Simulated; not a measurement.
Theory: DFT PBE, scalar-relativistic, plane waves, PAW. All cells share a 420 eV cutoff and Γ-centred k meshes spaced at most about 0.3 Å⁻¹ (about 0.25 or finer for metals, 2π included). No spin polarisation.

Temperature and zero-point effects are left out.

Two forms of Na₄Sb were relaxed alike.

A.

```cif
data_structure
_symmetry_space_group_name_H-M 'I4/m'
_symmetry_Int_Tables_number 87
_cell_length_a 7.5610
_cell_length_b 7.5610
_cell_length_c 5.1123
_cell_angle_alpha 90.000
_cell_angle_beta 90.000
_cell_angle_gamma 90.000
_cell_volume 292.26
loop_
_atom_site_label
_atom_site_type_symbol
_atom_site_symmetry_multiplicity
_atom_site_Wyckoff_symbol
_atom_site_fract_x
_atom_site_fract_y
_atom_site_fract_z
_atom_site_occupancy
Na1 Na 8 h 0.21478 0.38746 0.00000 1
Sb1 Sb 2 a 0.00000 0.00000 0.00000 1
```

B.

```cif
data_structure
_symmetry_space_group_name_H-M 'Im-3m'
_symmetry_Int_Tables_number 229
_cell_length_a 7.2762
_cell_length_b 7.2762
_cell_length_c 7.2762
_cell_angle_alpha 90.000
_cell_angle_beta 90.000
_cell_angle_gamma 90.000
_cell_volume 385.23
loop_
_atom_site_label
_atom_site_type_symbol
_atom_site_symmetry_multiplicity
_atom_site_Wyckoff_symbol
_atom_site_fract_x
_atom_site_fract_y
_atom_site_fract_z
_atom_site_occupancy
Na1 Na 8 c 0.25000 0.25000 0.25000 1
Sb1 Sb 2 a 0.00000 0.00000 0.00000 1
```

Question: Which form is favoured at zero pressure, and by what margin per atom?

Answer: A is lower, by 43 meV/atom. A has space group I4/m (No. 87), 29.2 Å³/atom and no gap on its mesh; B has space group Im-3m (No. 229), 38.5 Å³/atom and no gap. Counting Na atoms around Sb (those within 1.25 times the shortest such distance or 1.15 times the sum of covalent radii, 1.27 where that leaves under three), A has Sb 12 and B has Sb 8. The denser one is the lower, and pressure would at first widen the difference. In A, Na is surrounded by 4 Na at 3.28–3.34 Å, 3 Sb at 3.35–3.45 Å and 5 Na at 3.64–3.67 Å; around Sb lie 12 Na at 3.35–3.45 Å. In B, Na has 2 Sb at 3.15 Å and 6 Na at 3.64 Å; Sb is surrounded by 8 Na at 3.15 Å. Both come from invented guesses. Shaken at random and relaxed again, A came back.

These runs have no spin–orbit coupling, which can matter for Sb. Cells without such a test can be saddle points.
